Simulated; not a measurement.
**InB3As4 (ordering on zincblende) by several functionals**

All numbers come from a plane-wave code. Note: simulated data, non-magnetic, for a generated structure that need not be the stable one.

The cell is InB3As4 as one 8-atom ordering (P-4m2) on the zincblende lattice; cell and atoms were relaxed with r2SCAN. The symmetry is P-4m2 (No. 115, tetragonal); a = 3.552 Å, c = 10.624 Å in the conventional setting, 16.76 Å³ an atom. B is surrounded by 4 As at 2.11–2.13 Å; As is surrounded by 4 B at 2.13 Å; B is surrounded by 4 As at 2.13 Å; As is surrounded by 2 B at 2.11 Å and 2 In at 2.55 Å; In is surrounded by 4 As at 2.55 Å.

Relaxed lattice by functional, symmetry kept:

| functional | k mesh | a (Å) | c (Å) | volume (Å³/atom) |
| --- | --- | --- | --- | --- |
| PBE | 6×6×2 | 3.572 | 10.701 | 17.07 |
| r2SCAN | 6×6×2 | 3.552 | 10.624 | 16.76 |

Gaps on the r2SCAN cell, each the least over its mesh and the special points:

| level | k mesh | gap (eV) | kind | edges | least direct gap (eV) | rough cost |
| --- | --- | --- | --- | --- | --- | --- |
| PBE | 8×8×4 | 0.03 | indirect | Γ → Z | 0.08 | 70 core-seconds |
| PBE+SOC | 8×8×4 | none (overlap 0.05) | – | – | – | 6 core-minutes |
| r2SCAN | 8×8×4 | 0.26 | indirect | Γ → Z | 0.30 | 90 core-seconds |
| HSE06 | 4×4×2 | 0.68 | indirect | Γ → Z | 0.72 | 5 core-minutes |

All runs use a smearing of 0.02 eV.
Wave cutoffs: 420 eV, 500 eV (r2SCAN). Gaps under 0.1 eV (PBE) can't be told from a closed one: the bands may be in normal order or already inverted, which a gap's size doesn't show.
Costs come from shared machines and give only the order; PBE's includes the band path. The runs had 4 threads of Arm Neoverse V1, with other jobs on the host.

The HSE06 gap is indirect, 0.68 eV (Γ to Z), below the direct gap of 0.72 eV at Γ. Spin-orbit coupling changes the PBE gap by -0.08 eV, and no gap is left. With so small a gap spin-orbit coupling can invert the bands, which the size of the gap doesn't show: the edges may have crossed and parted again.

Direct and least gap lie within 0.04 eV at some levels, so the kind of gap isn't settled.

Only the levels marked +SOC include spin-orbit coupling.

The meshes of the hybrids are coarse, so their gaps aren't converged to the digits shown.
